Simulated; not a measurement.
## LiNbO2: from a trial structure to a relaxed crystal

These are results of DFT PBE, scalar-relativistic, plane waves, PAW, not measurements. Cutoff 420 eV, Γ-centred k mesh, Gaussian smearing, no spin polarisation in the final step.

The start puts LiNbO2 on the sites of a reported BaCoS2 cell (P4/nmm, No. 129), with Li in place of Ba, Nb in place of Co, O in place of S, at a guessed volume.

```
Li Nb O
1.0
     3.41029    0.00000    0.00000
     0.00000    3.41029    0.00000
     0.00000    0.00000    6.67575
Li Nb O
2 2 4
Direct
  0.50000 0.00000 0.69750
  0.00000 0.50000 0.30250
  0.50000 0.00000 0.09330
  0.00000 0.50000 0.90670
  0.50000 0.00000 0.34880
  0.00000 0.50000 0.65120
  0.00000 0.00000 0.00000
  0.50000 0.50000 0.00000
```

Cell and atoms relax at zero pressure; the relaxation can't lower the symmetry of the start. After a coarse first stage the cell is made exact in the group found at 0.06 Å.

The zero of energy is the elements' standard structures at the same level (O₂ as a molecule); no fitted shifts are applied.

Question: Describe the relaxed structure.

Answer: It keeps P4/nmm (No. 129), but not the shape of the type it started on. Conventional cell: a = 3.362 Å, c = 8.531 Å. Li has 1 O at 1.92 Å; around Nb lie 1 O at 1.87 Å and 4 O at 2.12 Å; O on Wyckoff site c (2 atoms of the primitive cell) is coordinated by 1 Nb at 1.87 Å, 1 Li at 1.92 Å and 4 Li at 2.39 Å; around O on Wyckoff site a (2 atoms of the primitive cell) lie 4 Nb at 2.12 Å and 4 O at 2.38 Å.

```
Li Nb O
1.0
     3.36196    0.00000    0.00000
     0.00000    3.36196    0.00000
     0.00000    0.00000    8.53071
Li Nb O
2 2 4
Direct
  0.50000 0.00000 0.59641
  0.00000 0.50000 0.40359
  0.50000 0.00000 0.15216
  0.00000 0.50000 0.84784
  0.50000 0.00000 0.37184
  0.00000 0.50000 0.62816
  0.00000 0.00000 0.00000
  0.50000 0.50000 0.00000
```

Question: What are its volume, energy, density and gap?

Answer: The volume per atom is 12.05 Å³, the density is 4.54 g/cm³ and the energy over the elements is -1.80 eV/atom. The gap on the 12×12×6 mesh is 0 eV (a metal).

The final run used a 12×12×6 mesh on its 8-atom cell and 0.10 eV smearing. For metals, differences of a few meV/atom aren't resolved. A structure relaxed within its symmetry needn't be a true minimum. The steps took roughly 6 core-minutes in all.